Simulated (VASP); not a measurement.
# C (P6/mmm) in VASP: a series of runs

The runs below take C through relaxation of cell and atoms, single point, with PBE.

All numbers are computed with VASP 6.6.1; they aren't measurements. Logs are shortened: lines on timing, memory, paths and dates and some standing lists are left out, and cuts for length are marked.

## Step 1: The crystal as given

It takes space group P6/mmm (No. 191, hexagonal). Conventional cell: a = 7.622 Å, b = 7.622 Å, c = 1.282 Å, α = 90.00°, β = 90.00°, γ = 120.00°. C (site symmetry 6/mmm) has 2 C at 1.28 Å as nearest neighbours. C (site symmetry -6m2) has 2 C at 1.28 Å as nearest neighbours.

The cell was built by a generator and needn't be a form met in nature.

## Step 2: Relaxation of cell and atoms, PBE

Contents of INCAR:

```
SYSTEM = C
ALGO = Normal
EDIFF = 1E-6
EDIFFG = -0.01
ENCUT = 600
GGA = PE
IBRION = 2
ISIF = 3
ISMEAR = 0
LASPH = .TRUE.
LCHARG = .FALSE.
LREAL = .FALSE.
LWAVE = .FALSE.
NELM = 80
NSW = 100
PREC = Accurate
SIGMA = 0.02
```

Contents of KPOINTS:

```
k-points
0
G
  6 6 20
  0 0 0
```

Contents of POSCAR:

```
C
1.0
    7.6220420799      0.0000000000      0.0000000000
   -3.8110210399      6.6008820699      0.0000000000
    0.0000000000      0.0000000000      1.2821875425
C
3
Direct
    0.0000000000      0.0000000000      0.0000000000
    0.3333333333      0.6666666667      0.5000000000
    0.6666666667      0.3333333333      0.5000000000
```

Potentials or basis: VASP PAW PBE potentials, release 64 (C).

The run is started by

```bash
$ cat potpaw_PBE.64/C/POTCAR > POTCAR
$ mpirun -np 1 vasp_std > vasp.out
```

OUTCAR:

```text
SYSTEM = C
   EDIFF = 1E-6
   EDIFFG = -0.01
   ENCUT = 600
   GGA = PE
   IBRION = 2
   ISIF = 3
   ISMEAR = 0
   LASPH = .TRUE.
   LREAL = .FALSE.
   NELM = 80
   NSW = 100
   PREC = Accurate

 ion  position               nearest neighbor table
   1  0.000  0.000  0.000-
   2  0.333  0.667  0.500-
   3  0.667  0.333  0.500-

  LATTYP: Found a hexagonal cell.
 ALAT       =     7.6220420799
 C/A-ratio  =     0.1682210002

  Lattice vectors:

 A1 = (   7.6220420799,   0.0000000000,   0.0000000000)
 A2 = (  -3.8110210399,   6.6008820699,   0.0000000000)
 A3 = (   0.0000000000,   0.0000000000,   1.2821875425)

Analysis of symmetry for initial positions (statically):
=====================================================================
 Subroutine PRICEL returns:
 Original cell was already a primitive cell.

 Routine SETGRP: Setting up the symmetry group for a
 hexagonal supercell.

 Subroutine GETGRP returns: Found 24 space group operations
 (whereof 24 operations were pure point group operations)
 out of a pool of 24 trial point group operations.

The static configuration has the point symmetry D_6h.

Analysis of symmetry for dynamics (positions and initial velocities):
=====================================================================
 Subroutine PRICEL returns:
 Original cell was already a primitive cell.

 Routine SETGRP: Setting up the symmetry group for a
 hexagonal supercell.

 Subroutine GETGRP returns: Found 24 space group operations
 (whereof 24 operations were pure point group operations)
 out of a pool of 24 trial point group operations.

The dynamic configuration has the point symmetry D_6h.

 Subroutine INISYM returns: Found 24 space group operations
 (whereof 24 operations are pure point group operations),
 and found     1 'primitive' translations

----------------------------------------------------------------------------------------

                                     Primitive cell

  volume of cell :      64.5097

  direct lattice vectors                    reciprocal lattice vectors
     7.622042080  0.000000000  0.000000000     0.131198436  0.075747452  0.000000000
    -3.811021040  6.600882070  0.000000000     0.000000000  0.151494905  0.000000000
     0.000000000  0.000000000  1.282187542     0.000000000  0.000000000  0.779917108

  length of vectors
     7.622042080  7.622042080  1.282187542     0.151494905  0.151494905  0.779917108

  position of ions in fractional coordinates (direct lattice)
     0.000000000  0.000000000  0.000000000
     0.333333333  0.666666667  0.500000000
     0.666666667  0.333333333  0.500000000

  ion indices of the primitive-cell ions
   primitive index   ion index
                 1           1
                 2           2
                 3           3

----------------------------------------------------------------------------------------

 KPOINTS: k-points

Automatic generation of k-mesh.
 Grid dimensions read from file:
 generate k-points for:    6    6   20

 Generating k-lattice:

  Cartesian coordinates                     Fractional coordinates (reciprocal lattice)
     0.021866406  0.012624575  0.000000000     0.166666667  0.000000000  0.000000000
     0.000000000  0.025249151  0.000000000     0.000000000  0.166666667  0.000000000
     0.000000000  0.000000000  0.038995855     0.000000000  0.000000000  0.050000000

  Length of vectors
     0.025249151  0.025249151  0.038995855

  Shift w.r.t. Gamma in fractional coordinates (k-lattice)
     0.000000000  0.000000000  0.000000000

 Subroutine IBZKPT returns following result:
 ===========================================

 Found     77 irreducible k-points:

 Following reciprocal coordinates:
            Coordinates               Weight
  0.000000  0.000000  0.000000      1.000000
  0.166667  0.000000  0.000000      6.000000
  0.333333  0.000000  0.000000      6.000000
  0.500000 -0.000000  0.000000      3.000000
  0.166667  0.166667  0.000000      6.000000
  0.333333  0.166667  0.000000     12.000000
[... 16 lines left out ...]
  0.166667  0.000000  0.150000     12.000000
  0.333333  0.000000  0.150000     12.000000
 [... further k-points ...]
   k-points           NKPTS =     77   k-points in BZ     NKDIM =     77   number of bands    NBANDS=     10
   number of dos      NEDOS =    301   number of ions     NIONS =      3
   total plane-waves  NPLWV =  40960
   dimension x,y,z NGX =    64 NGY =   64 NGZ =   10
   dimension x,y,z NGXF=   128 NGYF=  128 NGZF=   20
   ions per type =               3
   NGX,Y,Z   is equivalent  to a cutoff of  13.96, 13.96, 12.97 a.u.
   NGXF,Y,Z  is equivalent  to a cutoff of  27.92, 27.92, 25.93 a.u.
 SYSTEM =  C
   PREC   = accura    normal or accurate (medium, high low for compatibility)
   ISTART =      0    job   : 0-new  1-cont  2-samecut
   ICHARG =      2    charge: 1-file 2-atom 10-const
   ISPIN  =      1    spin polarized calculation?
   LNONCOLLINEAR =      F non collinear calculations
   LSORBIT =      F    spin-orbit coupling
   LASPH  =      T    aspherical Exc in radial PAW
   ENCUT  =  600.0 eV  44.10 Ry    6.64 a.u.  15.22 15.22  2.56*2*pi/ulx,y,z
   NELM   =     80;   NELMIN=  2; NELMDL= -5     # of ELM steps
   EDIFF  = 0.1E-05   stopping-criterion for ELM
   LREAL  =      F    real-space projection
   EDIFFG = -.1E-01   stopping-criterion for IOM
   NSW    =    100    number of steps for IOM
   IBRION =      2    ionic relax: 0-MD 1-quasi-New 2-CG
   NFREE  =      1    steps in history (QN), initial steepest desc. (CG)
   ISIF   =      3    stress and relaxation
   ISYM   =      2    0-nonsym 1-usesym 2-fastsym
   POTIM  = 0.5000    time-step for ionic-motion
   TEBEG  =    0.0;   TEEND  =   0.0 temperature during run
   PSTRESS=    0.0 pullay stress
   NELECT =      12.0000    total number of electrons
   NUPDOWN=      -1.0000    fix difference up-down
   EMIN   =  10.00;   EMAX   =-10.00  energy-range for DOS
   EFERMI =   0.00;   METHOD = LEGACY
   ISMEAR =     0;   SIGMA  =   0.02  broadening in eV -4-tet -1-fermi 0-gaus
   EFERMI_NEDOS =   21; number of points for ismear=-14 and -15
   IALGO  =     38    algorithm
   IMIX   =      4    mixing-type and parameters
     AMIX     =   0.40;   BMIX     =  1.00
     AMIX_MAG =   1.60;   BMIX_MAG =  1.00
  volume/ion in A,a.u.               =      21.50       145.11
  Fermi-wavevector in a.u.,A,eV,Ry     =   0.934531  1.766007 11.882619  0.873348
  Thomas-Fermi vector in A             =   2.061345
   LORBIT       =      0    0 simple, 1 ext, 2 COOP (PROOUT), +10 PAW based schemes
   GGA     = PE    functional components
   LHFCALC =     F    Hartree Fock is set to
   AEXX    =    0.0000 exact exchange contribution
   IVDW    =     0    specifies the selected vdW correction
   LEPSILON=     F    determine dielectric tensor
   LRPA    =     F    only Hartree local field effects (RPA)
 conjugate gradient relaxation of ions
 non-spin polarized calculation
 Gauss-broadening in eV      SIGMA  =   0.02
  energy-cutoff  :      600.00
  volume of cell :       64.51
 maximum number of plane-waves:      2213
 NGX is ok and might be reduce to    64
   NGX = 31   NGY = 31   NGZ =  5

--------------------------------------- Ionic step        1  -------------------------------------------

 number of electron      11.9999998 magnetization

 Free energy of the ion-electron system (eV)
  ---------------------------------------------------
  ext. energy  EPLUGINS =         0.00000000
  ---------------------------------------------------
  free energy    TOTEN  =       -24.62081794 eV

  energy without entropy =      -24.62028393  energy(sigma->0) =      -24.62055093

------------------------ aborting loop because EDIFF is reached ----------------------------------------

  FORCE on cell =-STRESS in cart. coord.  units (eV):
  Direction    XX          YY          ZZ          XY          YZ          ZX
  --------------------------------------------------------------------------------------
  -------------------------------------------------------------------------------------
  Total       -0.2612617     -0.2612617      0.4768124     -0.0000000      0.0000000     -0.0000000
  in kB       -6.4887563     -6.4887563     11.8422229     -0.0000000      0.0000000     -0.0000000
  external PRESSURE =      -0.3784299 kB  Pullay stress =       0.0000000 kB
[... 92 lines left out ...]
  FREE ENERGIE OF THE ION-ELECTRON SYSTEM (eV)
  ---------------------------------------------------
  free  energy   TOTEN  =       -24.6215991455 eV

  energy  without entropy=      -24.6210663457  energy(sigma->0) =      -24.62133275

 E-fermi :  -0.2151     XC(G=0):  -7.4839

 val. band max:       -0.3384291012   @ k =   0.1667   0.0000   0.2500
 cond. band min:      -0.2087455099   @ k =   0.1667   0.1667   0.2500
 fundamental gap:      0.1296835912
 Fermi energy:        -0.2150699189

 k-point     1 :       0.0000    0.0000    0.0000
  band No.  band energies     occupation
      1     -16.6731      2.00000
      2     -16.4619      2.00000
      3     -16.4618      2.00000
      4      -5.8263      2.00000
      5      -5.8263      2.00000
      6      -5.8262      2.00000
      7      -5.8262      2.00000
      8      -5.0856      2.00000
      9      -5.0856      2.00000
     10       4.0993      0.00000
[... 287 lines left out ...]
 k-point    24 :       0.3333    0.0000    0.1500
  band No.  band energies     occupation
      1     -15.4717      2.00000
      2     -15.3809      2.00000
      3     -15.3597      2.00000
      4      -4.1725      2.00000
      5      -3.9882      2.00000
      6      -3.5361      2.00000
      7      -3.5324      2.00000
      8      -3.4849      2.00000
      9      -3.2679      2.00000
     10       6.5822      0.00000

 [... further k-points ...]

[... ionic steps 4 to 10 ...]

--------------------------------------- Ionic step       11  -------------------------------------------

 number of electron      11.9999998 magnetization

------------------------ aborting loop because EDIFF is reached ----------------------------------------

  FORCE on cell =-STRESS in cart. coord.  units (eV):
  Direction    XX          YY          ZZ          XY          YZ          ZX
  --------------------------------------------------------------------------------------
  -------------------------------------------------------------------------------------
  Total       -0.0310779     -0.0310779     -1.3755133     -0.0000000     -0.0000000     -0.0000000
  in kB       -1.1388023     -1.1388023    -50.4035530     -0.0000000     -0.0000000     -0.0000000
  external PRESSURE =     -17.5603859 kB  Pullay stress =       0.0000000 kB
[... 59 lines left out ...]
  energy  without entropy=      -24.7147404890  energy(sigma->0) =      -24.71497907

--------------------------------------- Ionic step       13  -------------------------------------------

 number of electron      11.9999998 magnetization

 Free energy of the ion-electron system (eV)
  ---------------------------------------------------
  ext. energy  EPLUGINS =         0.00000000
  ---------------------------------------------------
  free energy    TOTEN  =       -24.71546077 eV

  energy without entropy =      -24.71498378  energy(sigma->0) =      -24.71522228

 E-fermi :   0.5588     XC(G=0):  -8.1404

 val. band max:        0.3703651782   @ k =   0.1667   0.0000   0.2500
 cond. band min:       0.5656085995   @ k =   0.1667   0.1667   0.2500
 fundamental gap:      0.1952434213
 Fermi energy:         0.5588137015

 k-point     1 :       0.0000    0.0000    0.0000
  band No.  band energies     occupation
      1     -16.0910      2.00000
      2     -15.7167      2.00000
      3     -15.7163      2.00000
      4      -5.2590      2.00000
      5      -5.2590      2.00000
      6      -5.2587      2.00000
      7      -5.2587      2.00000
      8      -4.1584      2.00000
      9      -4.1584      2.00000
     10       5.2566      0.00000
[... 287 lines left out ...]
 k-point    24 :       0.3333    0.0000    0.1500
  band No.  band energies     occupation
      1     -14.8322      2.00000
      2     -14.6688      2.00000
      3     -14.6299      2.00000
      4      -3.7107      2.00000
      5      -3.4418      2.00000
      6      -2.7785      2.00000
      7      -2.7716      2.00000
      8      -2.6959      2.00000
      9      -2.3744      2.00000
     10       7.8250      0.00000

 [... further k-points ...]

------------------------ aborting loop because EDIFF is reached ----------------------------------------

  FORCE on cell =-STRESS in cart. coord.  units (eV):
  Direction    XX          YY          ZZ          XY          YZ          ZX
  --------------------------------------------------------------------------------------
  -------------------------------------------------------------------------------------
  Total        0.0104062      0.0104062     -0.0093801      0.0000000      0.0000000     -0.0000000
  in kB        0.3888316      0.3888316     -0.3504923      0.0000000      0.0000000     -0.0000000
  external PRESSURE =       0.1423903 kB  Pullay stress =       0.0000000 kB
[... 18 lines left out ...]
  FREE ENERGIE OF THE ION-ELECTRON SYSTEM (eV)
  ---------------------------------------------------
  free  energy   TOTEN  =       -24.7154607705 eV

  energy  without entropy=      -24.7149837817  energy(sigma->0) =      -24.71522228

 reached required accuracy - stopping structural energy minimisation
```

It took 12 min on 1 thread of AMD EPYC 7R43 (Zen 3), shared host; peak memory 0.17 GiB.

Results:

```
Free energy                            : -24.7155 eV
Relaxed volume                         : 14.29 Å³/atom
Relaxed cell                           : a = 6.212 Å, b = 6.212 Å, c = 1.283 Å, α = 90.00°, β = 90.00°, γ = 120.00°
Space group after relaxing (to 0.05 Å) : P6/mmm (No. 191)
Energy gained by relaxing              : 31.5 meV/atom
Ionic steps                            : 13
Pressure after relaxing                : 0.0 GPa
Band gap on the k mesh                 : none (metal or under the smearing width)
```

The path:
| step | energy change (eV) | largest force (eV/Å) | pressure (GPa) | volume (Å³) |
| --- | --- | --- | --- | --- |
| 1 | 0.0000 | 0.0000 | -0.04 | 64.51 |
| 2 | 0.0050 | 0.0000 | -2.37 | 64.46 |
| 3 | -0.0008 | 0.0000 | -0.68 | 64.50 |
| 4 | -0.0039 | 0.0000 | -0.73 | 63.75 |
| 5 | -0.0136 | 0.0000 | -0.86 | 61.55 |
| 6 | -0.0346 | 0.0000 | -1.12 | 57.25 |
| 7 | -0.0761 | 0.0000 | -1.60 | 49.12 |
| 8 | 0.0122 | 0.0000 | -0.19 | 34.71 |
| 9 | -0.0858 | 0.0000 | -1.71 | 46.67 |
| 10 | -0.0902 | 0.0000 | -1.72 | 41.86 |
| 11 | -0.0918 | 0.0000 | -1.76 | 43.72 |
| 12 | -0.0944 | 0.0000 | -0.54 | 43.13 |
| 13 | -0.0946 | 0.0000 | 0.01 | 42.88 |

Final structure:
```
C
1.0
     6.21201    0.00000    0.00000
    -3.10601    5.37976    0.00000
     0.00000    0.00000    1.28305
C
3
Cartesian
  0.0000 0.0000 0.0000
  0.0000 3.5865 0.6415
  3.1060 1.7933 0.6415
```

Caveat: the volume moved by over 15 % at a fixed basis, so the end points are rough.

## Step 3: Single point, PBE

This run uses another cell than the first one, of 12.67 Å³/atom, 0.589 times its volume.

Contents of INCAR:

```
SYSTEM = C
  PREC = Accurate
  ENCUT = 520
  EDIFF = 1E-6
  ISMEAR = 0
  SIGMA = 0.1
  LREAL = .False.
  LASPH = .True.
  NELM = 60
  ALGO = Fast
  ISIF = 2
  LWAVE = .False.
  LCHARG = .False.
  GGA = PE
  NBANDS = 13
```

Contents of KPOINTS:

```
regular mesh
0
Gamma
  6 6 8
  0 0 0
```

Contents of POSCAR:

```
C
1.0
    4.1527998194      0.0000000000      0.0000000000
   -2.0763999097      3.5964301404      0.0000000000
    0.0000000000      0.0000000000      2.5458468458
C
3
Direct
    0.0000000000      0.0000000000      0.0000000000
    0.3333333333      0.6666666667      0.5000000000
    0.6666666667      0.3333333333      0.5000000000
```

Potentials or basis: VASP PAW PBE potentials, release 64 (C).

The run is started by

```bash
$ cat potpaw_PBE.64/C/POTCAR > POTCAR
$ mpirun -np 1 vasp_std > vasp.out
```

OUTCAR:

```text
SYSTEM = C
   PREC = Accurate
   ENCUT = 520
   EDIFF = 1E-6
   ISMEAR = 0
   LREAL = .False.
   LASPH = .True.
   NELM = 60
   ISIF = 2
   GGA = PE

 ion  position               nearest neighbor table
   1  0.000  0.000  0.000-
   2  0.333  0.667  0.500-
   3  0.667  0.333  0.500-

  LATTYP: Found a hexagonal cell.
 ALAT       =     4.1527998194
 C/A-ratio  =     0.6130434783

[... 575 lines left out ...]

 [... further k-points ...]

------------------------ aborting loop because EDIFF is reached ----------------------------------------

  FORCE on cell =-STRESS in cart. coord.  units (eV):
  Direction    XX          YY          ZZ          XY          YZ          ZX
  --------------------------------------------------------------------------------------
  -------------------------------------------------------------------------------------
  Total       -7.3550483     -7.3550483     -7.5590543      0.0000000      0.0000000      0.0000000
  in kB     -309.9211477   -309.9211477   -318.5173910      0.0000000      0.0000000      0.0000000
  external PRESSURE =    -312.7865622 kB  Pullay stress =       0.0000000 kB

 VOLUME and BASIS-vectors are now :
 -----------------------------------------------------------------------------
  energy-cutoff  :      520.00
  volume of cell :       38.02
      direct lattice vectors                 reciprocal lattice vectors
     4.152799819  0.000000000  0.000000000     0.240801397  0.139026752  0.000000000
    -2.076399910  3.596430140  0.000000000     0.000000000  0.278053503  0.000000000
     0.000000000  0.000000000  2.545846846     0.000000000  0.000000000  0.392796606

 POSITION                                       TOTAL-FORCE (eV/Angst)
 -----------------------------------------------------------------------------------
      0.00000      0.00000      0.00000        -0.000000      0.000000      0.000000
     -0.00000      2.39762      1.27292         0.000000      0.000000      0.000000
      2.07640      1.19881      1.27292        -0.000000      0.000000      0.000000
 -----------------------------------------------------------------------------------
    total drift:                               -0.000000      0.000000      0.000000

  FREE ENERGIE OF THE ION-ELECTRON SYSTEM (eV)
  ---------------------------------------------------
  free  energy   TOTEN  =       -11.8664871976 eV

  energy  without entropy=      -11.8542604261  energy(sigma->0) =      -11.86037381
```

OSZICAR:

```text
N       E                     dE             d eps       ncg     rms          rms(c)
DAV:   1     0.162770510106E+02    0.16277E+02   -0.55851E+03   910   0.826E+02
DAV:   2    -0.106735479794E+02   -0.26951E+02   -0.24724E+02  1223   0.119E+02
DAV:   3    -0.119507996567E+02   -0.12773E+01   -0.12513E+01   980   0.229E+01
DAV:   4    -0.119602488447E+02   -0.94492E-02   -0.94427E-02  1180   0.229E+00
DAV:   5    -0.119603152012E+02   -0.66357E-04   -0.66356E-04  1060   0.182E-01    0.181E+00
RMM:   6    -0.119109103335E+02    0.49405E-01   -0.10765E-01   921   0.165E+00    0.136E+00
RMM:   7    -0.118741289945E+02    0.36781E-01   -0.32437E-02   924   0.107E+00    0.615E-01
RMM:   8    -0.118660754015E+02    0.80536E-02   -0.45535E-02   947   0.130E+00    0.114E-01
RMM:   9    -0.118663919798E+02   -0.31658E-03   -0.26999E-03   971   0.435E-01    0.672E-02
RMM:  10    -0.118664841557E+02   -0.92176E-04   -0.29921E-04   988   0.151E-01    0.172E-02
RMM:  11    -0.118664890275E+02   -0.48717E-05   -0.63310E-05   991   0.567E-02    0.998E-03
RMM:  12    -0.118664873488E+02    0.16786E-05   -0.57623E-06   913   0.196E-02    0.267E-03
RMM:  13    -0.118664871976E+02    0.15121E-06   -0.79307E-07   682   0.729E-03
   1 F= -.11866487E+02 E0= -.11860374E+02  d E =-.122268E-01
```

stdout:

```text
POSCAR found type information on POSCAR C
 POSCAR found :  1 types and       3 ions
 scaLAPACK will be used
 LDA part: xc-table for (Slater+PW92), standard interpolation
 POSCAR, INCAR and KPOINTS ok, starting setup
 FFT: planning ... GRIDC
 FFT: planning ... GRID_SOFT
 FFT: planning ... GRID
 WAVECAR not read
 entering main loop
```

Wall time 35 s (1 thread of AMD EPYC 7R43 (Zen 3), shared host); peak memory 0.11 GiB.

Results:

- Free energy: -11.8665 eV
- Pressure: -31.3 GPa
- Band gap on the k mesh: none (metal or under the smearing width)

Caveat: the pressure on the cell as given is tens of GPa.
